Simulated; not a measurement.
Method: DFT PBE, scalar-relativistic, plane waves, PAW. Cutoff 420 eV, Γ-centred meshes of about 0.25 Å⁻¹ or finer for metals and 0.3 Å⁻¹ for insulators (2π included), Gaussian smearing. No spin polarisation.

Relaxed structures of Si6B, with energies over the first row. Coordination counts Si atoms around B (those within 1.25 times the shortest such distance or 1.15 times the sum of covalent radii, 1.27 where that leaves under three).

```
#  form                            sites  V (Å³/atom)  coordination  ΔE (meV/atom)
1   R-3                Si 18f, 18f; B 6c         17.8           B 3              0
2  R-3m  Si 6c, 6c, 6c, 6c, 6c, 6c; B 6c         18.4           B 3             72
```

A further structure, relaxed alike:

```cif
data_structure
_symmetry_space_group_name_H-M 'P-4'
_symmetry_Int_Tables_number 81
_cell_length_a 5.1319
_cell_length_b 5.1319
_cell_length_c 4.5897
_cell_angle_alpha 90.000
_cell_angle_beta 90.000
_cell_angle_gamma 90.000
_cell_volume 120.88
loop_
_atom_site_label
_atom_site_type_symbol
_atom_site_symmetry_multiplicity
_atom_site_Wyckoff_symbol
_atom_site_fract_x
_atom_site_fract_y
_atom_site_fract_z
_atom_site_occupancy
Si1 Si 4 h 0.15931 0.33717 0.30658 1
Si2 Si 1 c 0.50000 0.50000 0.00000 1
Si3 Si 1 a 0.00000 0.00000 0.00000 1
B1 B 1 b 0.00000 0.00000 0.50000 1
```

Question: Place it among the others.

Answer: It is the highest, 300 meV/atom above row 1, with space group P-4 (No. 81) and 17.3 Å³/atom. Counting Si atoms around B, this cell has B 6 and row 1 has B 3. This cell holds Si–Si nets (shortest 2.34 Å); row 1 holds Si–Si bonds in all directions (shortest 2.35 Å) and B–B pairs (shortest 1.76 Å). Si on a site of symmetry 1 has 1 B at 2.11 Å and 3 Si at 2.34–2.39 Å; Si on a site of symmetry -4 is surrounded by 4 Si at 2.39 Å; around Si on a second site of symmetry -4 lie 2 B at 2.29 Å and 4 Si at 2.38 Å; B has 4 Si at 2.11 Å and 2 Si at 2.29 Å.

Even the lowest cell shown lies +0.13 eV/atom against the elements' standard structures at this level. With atoms moved at random, row 1 came back. Row 2 and the further cell had no clear such test and can be saddle points. Some candidate types were left out of the draw beforehand, so a known form may be missing.

Wall-clock times, where recorded: PBE cell relaxation (3 runs, 7 to 14 atoms), 28 s to 4.1 min each on one thread; PBE phonon run, 2.4 min on 3 threads. They ran on AMD EPYC 9R45 (Zen 5). Launch command of the longest: `dft run input.yaml --threads 1 --pin off --max-ram 2560MiB --backend cpu --events-out ev --progress --plain --runs-dir out`. This isn't a like-for-like benchmark. The hosts were shared, so the times are rough. The program was a development build.
